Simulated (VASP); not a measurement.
System: ZnO (zinc blende type, first atom moved by 0.06 Å along [111]), 2 atoms in the cell.

```
Zn O
1.0
     0.00000    2.31000    2.31000
     2.31000    0.00000    2.31000
     2.31000    2.31000    0.00000
Zn O
1 1
Cartesian
  0.0346 0.0346 0.0346
  1.1550 1.1550 1.1550
```

Code and potentials: VASP, Zn/O, 520 eV. Settings: k-mesh 4×4×4 Γ-centred; Fermi–Dirac smearing of 0.05 eV; no spin polarisation. For HSE06: HFSCREEN = 0.208; HFRCUT = 0; PRECFOCK = Normal.

Plain PBE gives:

| Item | Value |
| --- | --- |
| Pressure | 1.07 GPa |
| Gap on the mesh | 0.61 eV |

```
atom  Fx (eV/Å)  Fy (eV/Å)  Fz (eV/Å)
 Zn1     -0.261     -0.261     -0.261
  O2      0.261      0.261      0.261
```

Question: What changes under HSE06?

Answer: The pressure falls by 4.19 GPa to -3.12 GPa; the gap rises by 1.68 eV to 2.29 eV; the forces move by 17 meV/Å (rms):

| atom | Fx (eV/Å) | Fy (eV/Å) | Fz (eV/Å) |
| --- | --- | --- | --- |
| Zn1 | -0.270 | -0.270 | -0.270 |
| O2 | 0.270 | 0.270 | 0.270 |

VASP prints the stress at a fixed plane-wave basis, so it holds the Pulay stress of this cutoff.

The k-mesh is coarse, so these values belong to this mesh and can lie far from the converged ones. This cubic structure is a model: it isn't the usual form of the substance at ambient conditions, and such phases are metastable or hypothetical. Potentials made with PBE were used with another functional (at least in: VASP, Zn/O, 520 eV (HSE06)). Semilocal functionals give gaps that mostly lie well below measured ones.

Of two timed runs behind this (inputs of 2 atoms), the shorter needed 3 s of wall time and the longer 4.7 min, on one MPI rank (processor not recorded). Launch command: `vasp_std`. The hosts were shared, so the times are rough.
